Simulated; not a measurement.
Structure relaxation of Si3Te2

Theory: DFT PBE, scalar-relativistic, plane waves, PAW. Cutoff 420 eV, Γ-centred k mesh, Gaussian smearing, no spin polarisation in the final step.

Si3Te2 was placed on the anti-tetradymite structure type (R-3m, No. 166), with Te in place of Bi, Si in place of Te, at a guessed volume.

```
Si Te
1.0
     1.91082    1.10321    8.85760
    -1.91082    1.10321    8.85760
     0.00000   -2.20642    8.85760
Si Te
3 2
Direct
  0.00000 0.00000 0.00000
  0.20950 0.20950 0.20950
  0.79050 0.79050 0.79050
  0.40000 0.40000 0.40000
  0.60000 0.60000 0.60000
```

Cell and atoms relax at zero pressure; the relaxation can't lower the symmetry of the start. After a coarse first stage the cell is made exact in the group found at 0.06 Å.

Energies over the elements count from the elements' standard structures at the same level, with no empirical corrections.

(1) Describe the relaxed structure.

(2) What are its volume, energy, density and gap?

Answers

(1) It keeps R-3m (No. 166), but not the shape of the type it started on. Conventional cell: a = 3.928 Å, c = 24.998 Å. Si on Wyckoff site a (1 atom of the primitive cell) has 6 Te at 2.79 Å; Si on Wyckoff site c (2 atoms of the primitive cell) is coordinated by 3 Si at 2.42 Å; Te is coordinated by 3 Si at 2.79 Å and 3 Si at 3.10 Å.

```xyz
5
Lattice="1.9638 1.1338 8.3326 -1.9638 1.1338 8.3326 0.0000 -2.2676 8.3326" Properties=species:S:1:pos:R:3 pbc="T T T"
Si    0.0000    0.0000    0.0000
Si    0.0000    0.0000    4.5893
Si    0.0000    0.0000   20.4086
Te    0.0000    0.0000    9.9614
Te    0.0000    0.0000   15.0365
```

(2) The volume per atom is 22.26 Å³. The density is 5.06 g/cm³ and the energy over the elements is 0.22 eV/atom. The gap on the 12×12×12 mesh is 0 eV (a metal).

The final run used a 12×12×12 mesh on its 5-atom cell and 0.10 eV smearing. The k mesh leaves about 4 meV/atom of noise in metals. Spin–orbit coupling is left out. A structure relaxed within its symmetry needn't be a true minimum.

Cost: 3 runs of about 3.7 core-minutes in all, on Arm Neoverse V1 (shared hosts).